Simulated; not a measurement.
Runs of the program on GdSe. It takes space group Fm-3m (No. 225, cubic). The conventional cell has a = 5.771 Å, b = 5.771 Å, c = 5.771 Å, α = 90.00°, β = 90.00°, γ = 90.00°. Around Gd (site symmetry m-3m) lie 6 Se at 2.89 Å. Se (site symmetry m-3m) is surrounded by 6 Gd at 2.89 Å. The cell comes from a database or a generator and needn't be the stable form of this composition.

| level | spin | U | fixed moment (μB) | gap on the mesh (eV) | pressure (GPa) | moment (μB) |
| --- | --- | --- | --- | --- | --- | --- |
| LDA+U | collinear, random start | Gd f U = 5 eV | - | none | (b) | 7.08 |
| PBEsol+U | collinear, program default start | Gd f U = 8 eV | - | none | -0.7 | 7.10 |
| PBEsol+U | collinear, ferromagnetic start | Gd f U = 7 eV | - | none | -0.8 | (a) |
| PBEsol+U | collinear, ferromagnetic start | Gd f U = 7 eV | 4 | - | 1.0 | 4.00 |

Alike in all rows: task single point; potentials or basis built-in PAW; cell as given; k mesh 6 × 6 × 6; cutoff (eV) 420; smearing gaussian 0.05 eV.

Task: Fill in the values left out.

Result: (a) 7.09; (b) -3.3.

Caveats: the magnetic or orbital state may not be the lowest; spin-orbit coupling is left out, which moves the levels of the heavy elements; a cell with one magnetic atom can't hold antiferromagnetic order, which such compounds often take; the PAW data sets come from PBE, with cores solved anew for the run's functional, which leaves a small shift of forces and pressure; the total moment is fixed, so each spin has its own Fermi level (some runs); the thresholds are loose for stress (some runs).

A k mesh can miss the band edges, and the runs leave out spin-orbit coupling on Gd, Se.

A gap of «none» marks a metal or a gap under the smearing width.

Wall-clock times with 2 atoms in the input: LDA+U single point, 3 s; PBEsol+U single point (3 runs), 3 to 91 s each. They ran on 2 threads of Arm Neoverse V1. Launch command: `dft run input.yaml --threads 2 --pin off --max-ram 5632MiB --backend cpu --events-out ev --progress --plain --runs-dir out`. The times give a sense of scale, and aren't a controlled comparison. The hosts were shared, and the program was a development build.
